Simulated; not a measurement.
## Calculated electric field gradients for Ge₃N₄ at a changed volume

The cell is a COD entry, relaxed with PBE at fixed cell and then changed (volume scaled by 0.96, ions relaxed).

```yaml
crystal:
  lattice:
    - [-3.38621, 3.38621, 3.38621]
    - [3.38621, -3.38621, 3.38621]
    - [3.38621, 3.38621, -3.38621]
  atoms:
    - { symbol: Ge, position: [0.25000, 0.12500, 0.87500] }
    - { symbol: Ge, position: [0.87500, 0.25000, 0.12500] }
    - { symbol: Ge, position: [0.75000, 0.37500, 0.62500] }
    - { symbol: Ge, position: [0.62500, 0.75000, 0.37500] }
    - { symbol: Ge, position: [0.12500, 0.87500, 0.25000] }
    - { symbol: Ge, position: [0.37500, 0.62500, 0.75000] }
    - { symbol: N, position: [0.54314, 0.54314, 0.54314] }
    - { symbol: N, position: [0.45686, 0.50000, 0.00000] }
    - { symbol: N, position: [0.50000, 0.00000, 0.95686] }
    - { symbol: N, position: [0.00000, 0.45686, 0.50000] }
    - { symbol: N, position: [0.95686, 0.50000, 0.00000] }
    - { symbol: N, position: [0.04314, 0.04314, 0.04314] }
    - { symbol: N, position: [0.00000, 0.95686, 0.50000] }
    - { symbol: N, position: [0.50000, 0.00000, 0.45686] }
```

Sites (sets of like atoms) are named by element and the number of their first atom in this list.

All values are calculated (DFT, PBE, plane waves and PAW, scalar-relativistic, 420 eV cutoff, Γ-centred 6×6×6 k-points, Fermi–Dirac smearing 0.02 eV), not measured.

V_zz is the principal component of the electric field gradient with the largest magnitude, η = (V_xx − V_yy)/V_zz and C_Q = eQV_zz/h. Directions are in the Cartesian axes of the cell vectors above, for the atom listed; none is given where the gradient is under 0.02 or η is above 0.95.

```
site  first atom     first shell  V_zz (10²¹ V/m²)     η  direction of V_zz (x, y, z)
  Ge           1   4 N at 1.84 Å              1.31  0.00               1.00 0.00 0.00
   N           7  3 Ge at 1.84 Å             -8.23  0.00               0.58 0.58 0.58
```

An axis of threefold or higher order runs through Ge and N, so V_zz lies along it and η is zero.

At this changed cell the PBE pressure is 9 GPa.

The run behind this (14 atoms in its input) took 17 s (wall time) on 4 threads of Arm Neoverse V1, with a peak memory of 0.69 GiB. Launch command: `dft run input.yaml --threads 4 --pin off --max-ram 8192MiB --backend cpu --events-out ev --progress --plain --runs-dir out`. The host was shared with other jobs. The program was a development build.
